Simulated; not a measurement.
**What DFT gives for RuN**

```xyz
4
Lattice="3.0312 0.0000 0.0000 0.0000 3.0312 0.0000 0.0000 0.0000 5.3297" Properties=species:S:1:pos:R:3 pbc="T T T"
N     0.0000    0.0000    1.3324
N     0.0000    0.0000    3.9972
Ru    1.5156    0.0000    0.0000
Ru    0.0000    1.5156    2.6648
```

Level: PBE, spin-orbit coupling; 420 eV; 6×6×4 Γ-centred mesh; methfessel-paxton occupations (width 0.0792 eV); the program, fixed geometry.

Magnetic state (reached from a saved solution, and it need not be the lowest): Ru3 along (0.00, 0.00, -1.00), Ru4 along (0.00, 0.00, -1.00).

Moments: Ru3 0.43, Ru4 0.43 μB of spin moment in Bader basins; net size 1.00 μB a cell.
Stress: The pressure is -8.1 GPa (compression positive), so with the atoms held at these fractions the cell would first shrink. The principal stresses -12.2, -12.2, 0.1 GPa differ, so its shape would change too.
At the Fermi level: It is a metal, with about 4.9 states/eV a cell as the mean within 0.25 eV of the Fermi level, mostly Ru d (73 %) and N p (22 %).
Forces: The forces vanish by the symmetry of the sites.
Charges: Bader charges in e: Ru +1.01, N -1.01. In the mean Ru gives up most and N takes most.

Origin: a known structure type with other elements, at an estimated volume, so it need not be a known compound. Caveats: the k mesh is coarse if the cell is a metal; the SCF threshold is loose for a stress.

The run behind this (4 atoms in its input) took 2.4 min (wall time) on 2 threads (processor not recorded). The program was a development build.
